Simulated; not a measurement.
**Si started on an O site in α-quartz SiO2, 72 atoms, charge 0**

All numbers come from an electronic-structure code (PAW, plane waves, no spin–orbit coupling) at the single k point (¼, ¼, ¼) without its symmetry partners. The atoms were relaxed with PBEsol in a fixed cell; other functionals are single points on those atoms unless said otherwise. The valence top and gap of the host come from its small cell on a dense mesh, with the band extrema sought between the mesh points, lined up by the mean potential, PBEsol gap 5.72 eV, HSE06 gap 7.67 eV.

Cell: a = 9.902 Å, b = 9.902 Å, c = 10.886 Å, α = 90.00°, β = 90.00°, γ = 120.00°.

Nearest atoms after relaxation, from the placed atom (for vacancies from the middle of the vacant sites): Si at 2.29 Å, Si at 2.30 Å, O at 2.86 Å, O at 2.89 Å, O at 3.03 Å, O at 3.07 Å, O at 3.08 Å, Si at 3.09 Å.

Chemical potentials μ are those of reference phases of the elements at zero temperature by the same functional (the usual solids, diamond for C, grey Sn, and the molecules H2, N2, O2, F2, Cl2, Br2 and S8).

| functional | E(defect) − E(host) − Σ nμ + q·E_VBM (eV) | monopole (eV) | alignment (eV) | formation energy at E_F = VBM (eV) | moment (μB) | wall time, shared host |
| --- | --- | --- | --- | --- | --- | --- |
| PBEsol | 8.50 | 0.00 | 0.00 | 8.50 | 0 (no spin) | 13 s on NVIDIA GB300 (relaxation) |
| HSE06 | 9.05 | 0.00 | 0.00 | 9.05 | 0 (no spin) | 17 s on NVIDIA GB300 |

HSE06 one-electron levels near the gap (the ten most localised at most), from the host's valence top:

| level (eV) | spin | filling | atoms sharing it | element of the atom with most weight |
| --- | --- | --- | --- | --- |
| -0.26 | both | 2.00 | 33.7 | spread |
| -0.24 | both | 2.00 | 33.6 | spread |
| -0.09 | both | 2.00 | 27.4 | spread |
| -0.05 | both | 2.00 | 33.1 | spread |
| -0.04 | both | 2.00 | 34.0 | spread |
| -0.01 | both | 2.00 | 34.4 | spread |
| 0.05 | both | 2.00 | 27.4 | spread |
| 2.05 | both | 2.00 | 5.7 | Si |
| 3.13 | both | 2.00 | 3.4 | Si |
| 5.58 | both | 0.00 | 2.8 | Si |

All elements are taken at their own reference at once; growth conditions shift these energies, within the limits that competing phases set.

One k point and a cell of this size can leave errors of several tenths of an eV in such numbers.
